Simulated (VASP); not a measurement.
# CNHO: training a force field on the fly

CNHO, molecule in box, 4 atoms in the cell. PBE, machine-learned force field trained on the fly; PAW potentials N, C, O, H (PBE set).

## Input

INCAR.step1:
```
SYSTEM = HCNO
ALGO = Fast
ANDERSEN_PROB = 0.1
EDIFF = 1E-5
ENCUT = 400
IBRION = 0
ISIF = 2
ISMEAR = 0
ISYM = 0
LCHARG = .False.
LREAL = .False.
LWAVE = .False.
MDALGO = 1
ML_CTIFOR = 1E-6
ML_ICRITERIA = 0
ML_LMLFF = .True.
ML_MODE = train
ML_NMDINT = 1
ML_WTSIF = 1E-10
NELM = 100
NELMIN = 4
NSW = 160
POTIM = 0.7
PREC = Normal
RANDOM_SEED = 921385 0 0
SIGMA = 0.05
TEBEG = 300
```

INCAR.step2:
```
SYSTEM = HCNO
ALGO = Fast
EDIFF = 1E-5
ENCUT = 400
IBRION = 0
ISIF = 2
ISMEAR = 0
ISYM = 0
LANGEVIN_GAMMA = 10 10 10 10
LCHARG = .False.
LREAL = .False.
LWAVE = .False.
MDALGO = 3
ML_CTIFOR = 0.02
ML_LMLFF = .True.
ML_MODE = train
ML_NMDINT = 2
ML_WTSIF = 1E-10
NELM = 100
NELMIN = 4
NSW = 2000
POTIM = 0.7
PREC = Normal
RANDOM_SEED = 632744 0 0
SIGMA = 0.05
TEBEG = 180
TEEND = 375
```

INCAR.step3:
```
SYSTEM = HCNO
ALGO = Fast
EDIFF = 1E-5
ENCUT = 400
ISMEAR = 0
ISYM = 0
LCHARG = .False.
LREAL = .False.
LWAVE = .False.
ML_LMLFF = .True.
ML_MODE = refit
ML_WTSIF = 1E-10
NELM = 100
NELMIN = 4
PREC = Normal
SIGMA = 0.05
```

INCAR.step4:
```
SYSTEM = HCNO
ENCUT = 400
IBRION = -1
ISMEAR = 0
ISYM = 0
LCHARG = .False.
LWAVE = .False.
ML_LMLFF = .True.
ML_MODE = run
NSW = 0
NWRITE = 2
PREC = Normal
SIGMA = 0.05
```

INCAR.step5:
```
SYSTEM = HCNO
ALGO = Fast
EDIFF = 1E-5
ENCUT = 400
ISMEAR = 0
ISYM = 0
LCHARG = .False.
LREAL = .False.
LWAVE = .False.
NELM = 100
NELMIN = 4
PREC = Normal
SIGMA = 0.05
```

INCAR.step6:
```
SYSTEM = HCNO
EDIFFG = -2E-4
ENCUT = 400
IBRION = 2
ISIF = 2
ISMEAR = 0
ISYM = 0
LCHARG = .False.
LWAVE = .False.
ML_LMLFF = .True.
ML_MODE = run
NSW = 300
NWRITE = 0
PREC = Normal
SIGMA = 0.05
```

KPOINTS:
```
k-points
0
Gamma
  1 1 1
```

POSCAR.step1:
```
HCNO
1.0
    9.0000000000      0.0000000000      0.0000000000
    0.0000000000      8.0000000000      0.0000000000
    0.0000000000      0.0000000000      8.0000000000
N C O H
1 1 1 1
Direct
    0.5584888900      0.4367750000      0.4496250000
    0.4510111100      0.5057250000      0.5082500000
    0.3399555500      0.5662750000      0.5503750000
    0.6600444500      0.4337250000      0.5015500000
```

Commands (each step's output is kept before the next begins):
```
cat potpaw_PBE.64/N/POTCAR potpaw_PBE.64/C/POTCAR potpaw_PBE.64/O/POTCAR potpaw_PBE.64/H/POTCAR > POTCAR
cp INCAR.step1 INCAR
cp POSCAR.step1 POSCAR
mpirun -np 4 vasp_gam > vasp.out
cp ML_ABN ../ML_AB
cp CONTCAR POSCAR
cp ../ML_AB ML_AB
cp INCAR.step2 INCAR
mpirun -np 4 vasp_gam > vasp.out
cp ML_ABN ../ML_AB
cp CONTCAR POSCAR
cp ../ML_AB ML_AB
cp INCAR.step3 INCAR
mpirun -np 4 vasp_gam > vasp.out
cp ML_FFN ../ML_FF
cp ../ML_FF ML_FF
rm ML_AB
cp INCAR.step4 INCAR
mpirun -np 4 vasp_gam > vasp.out
cp INCAR.step5 INCAR
mpirun -np 4 vasp_gam > vasp.out
cp INCAR.step6 INCAR
cp POSCAR.step1 POSCAR
mpirun -np 4 vasp_gam > vasp.out
cp CONTCAR ../POSCAR.min
cp CONTCAR POSCAR
cp INCAR.step5 INCAR
mpirun -np 4 vasp_gam > vasp.out
cp INCAR.step4 INCAR
mpirun -np 4 vasp_gam > vasp.out
```

## Result

- Force error of the fit (eV/Å): 0.006
- Energy error of the fit (eV/atom): 0.0001
- DFT steps: 190

The training runs are MD at 180 to 375 K, 1.5 ps in all.

Between the last frame of the training run and the structure relaxed on the force field, the force field gives 0.066 eV and DFT 0.065 eV.

ML_LOGFILE.step1:
```
# STATUS This line describes the overall status of each step.
# STATUS
# STATUS nstep ..... MD time step or input structure counter
# STATUS state ..... One-word description of step action
# STATUS             - "accurate"  (1) : Errors are low, force field is used
# STATUS             - "threshold" (2) : Errors exceeded threshold, structure is sampled from ab initio
# STATUS             - "learning"  (3) : Stored configurations are used for training force field
# STATUS             - "critical"  (4) : Errors are high, ab initio sampling and learning is enforced
# STATUS             - "predict"   (5) : Force field is used in prediction mode only, no error checking
# STATUS             - "predfast"  (6) : Prediction mode only, no error checking, no error estimates
# STATUS             - "interval"  (7) : Errors exceeded threshold, but too close to last sampling (ML_NMDINT)
# STATUS is ........ Integer representation of above one-word description (integer in parenthesis)
# STATUS doabin .... Perform ab initio calculation (T/F)
# STATUS iff ....... Force field available (T/F, False after startup hints to possible convergence problems)
[... 34 lines left out ...]
BEEF                  157   7.33291135E-06   4.79089069E-03   2.42233357E-03   1.00000000E-06   4.25085541E-02   2.32151853E-02
BEEF                  158   1.03324549E-05   7.70907750E-03   3.77173062E-03   1.00000000E-06   4.96119088E-02   2.66083005E-02
BEEF                  159   1.24858641E-05   9.00813167E-03   4.60041365E-03   1.00000000E-06   5.66416624E-02   2.98892707E-02
BEEF                  160   1.19914592E-05   8.32743897E-03   4.34077559E-03   1.00000000E-06   5.62461167E-02   2.99453808E-02
ERR                   157   1.17147720E-04   1.67658331E-02   2.64498250E+00
ERR                   158   1.18823274E-04   1.71393927E-02   2.65307112E+00
ERR                   159   1.22967242E-04   1.74335542E-02   2.65697319E+00
ERR                   160   1.25666457E-04   1.74480030E-02   2.66614313E+00
```

ML_LOGFILE.step2:
```
# STATUS This line describes the overall status of each step.
# STATUS
# STATUS nstep ..... MD time step or input structure counter
# STATUS state ..... One-word description of step action
# STATUS             - "accurate"  (1) : Errors are low, force field is used
# STATUS             - "threshold" (2) : Errors exceeded threshold, structure is sampled from ab initio
# STATUS             - "learning"  (3) : Stored configurations are used for training force field
# STATUS             - "critical"  (4) : Errors are high, ab initio sampling and learning is enforced
# STATUS             - "predict"   (5) : Force field is used in prediction mode only, no error checking
# STATUS             - "predfast"  (6) : Prediction mode only, no error checking, no error estimates
# STATUS             - "interval"  (7) : Errors exceeded threshold, but too close to last sampling (ML_NMDINT)
# STATUS is ........ Integer representation of above one-word description (integer in parenthesis)
# STATUS doabin .... Perform ab initio calculation (T/F)
# STATUS iff ....... Force field available (T/F, False after startup hints to possible convergence problems)
[... 34 lines left out ...]
BEEF                 1997   2.10311624E-05   4.70120435E-03   2.52443978E-03   2.00000000E-02   6.39356691E-02   3.52221600E-02
BEEF                 1998   2.16599583E-05   5.10883526E-03   2.73210953E-03   2.00000000E-02   6.44436863E-02   3.55772243E-02
BEEF                 1999   2.21382054E-05   5.48059267E-03   2.85514289E-03   2.00000000E-02   6.45864888E-02   3.56588906E-02
BEEF                 2000   2.28709939E-05   5.99933399E-03   2.99903087E-03   2.00000000E-02   6.44296775E-02   3.55682811E-02
ERR                  1316   1.43482694E-04   1.71166885E-02   2.53690205E+00
ERR                  1378   1.53623072E-04   1.78230197E-02   2.65758356E+00
ERR                  1424   1.46029935E-04   1.76132519E-02   2.63477366E+00
ERR                  1465   1.42492468E-04   1.73418268E-02   2.61083442E+00
```

ML_LOGFILE.step3:
```
# STATUS This line describes the overall status of each step.
# STATUS
# STATUS nstep ..... MD time step or input structure counter
# STATUS state ..... One-word description of step action
# STATUS             - "accurate"  (1) : Errors are low, force field is used
# STATUS             - "threshold" (2) : Errors exceeded threshold, structure is sampled from ab initio
# STATUS             - "learning"  (3) : Stored configurations are used for training force field
# STATUS             - "critical"  (4) : Errors are high, ab initio sampling and learning is enforced
# STATUS             - "predict"   (5) : Force field is used in prediction mode only, no error checking
# STATUS             - "predfast"  (6) : Prediction mode only, no error checking, no error estimates
# STATUS             - "interval"  (7) : Errors exceeded threshold, but too close to last sampling (ML_NMDINT)
# STATUS is ........ Integer representation of above one-word description (integer in parenthesis)
# STATUS doabin .... Perform ab initio calculation (T/F)
# STATUS iff ....... Force field available (T/F, False after startup hints to possible convergence problems)
[... 20 lines left out ...]
# BEEF bee_ave_stress ... Bayesian error estimate of stresses (average) (kB)
# BEEF              nstep       bee_energy    bee_max_force    bee_ave_force        threshold   bee_max_stress   bee_ave_stress
# BEEF                  2                3                4                5                6                7                8
# SPRSC This line shows the results of sparsification regarding the number
# SPRSC of reference structures and local reference configurations.
# SPRSC
STATUS                  0  learning  3      T      F         0         0
STATUS                  1  accurate  1      F      T         1         1
SPRSC                   0       190       190 N         53        53 C         47        47 O         47        47 H         45        45
ERR                     0   7.61622403E-05   6.34514167E-03   2.71925552E+00
```

Limits: the nuclei move classically.

VASP 6.6.1 took 145 s on 4 cores (Intel Xeon 6975P-C (Granite Rapids)), a shared host.
